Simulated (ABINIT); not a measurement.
Crystal: VO.

```xyz
2
Lattice="0.0000 2.3928 2.3928 2.3928 0.0000 2.3928 2.3928 2.3928 0.0000" Properties=species:S:1:pos:R:3 pbc="T T T"
V     0.0000    0.0000    0.0000
O     1.1964    1.1964    1.1964
```

The cell comes from a database or a generator and needn't be the stable form of this composition.

Base run:

* Program: ABINIT 10.8.3 (patched build)
* Functional: PBE
* Potentials or basis: unnamed-code PAW PBE default generated set, frozen core
* Cutoff: 419 eV
* k mesh: 7 × 7 × 7
* Occupations: gaussian, width 0.05 eV
* Spin: collinear spin, ferromagnetic start
* Starting moments: [3.0, 0.0] μB
* Fixed moment: 2 μB
* Hubbard terms: V d U = 8 eV

Its results: net moment 2.00 μB per cell; site moments V +2.01; O -0.03 μB.

Q: The run is repeated on the same cell with these changes: fixed moment from 2 μB to none. What comes out?

A: Net moment 2.98 μB per cell; site moments V +2.63; O +0.01 μB.

Caveats: the atomic spheres overlap; the total moment is fixed, so each spin has its own Fermi level (some runs).

Timing: of two timed runs behind this (inputs of 2 atoms), the shorter took 48 s of wall time and the longer 94 s, on one thread of Arm Neoverse V1. Among them: PBE+U single point, 48 s. Launch command: `abinit run.abi > log 2>&1`. The hosts were shared with other jobs, which can slow a run.
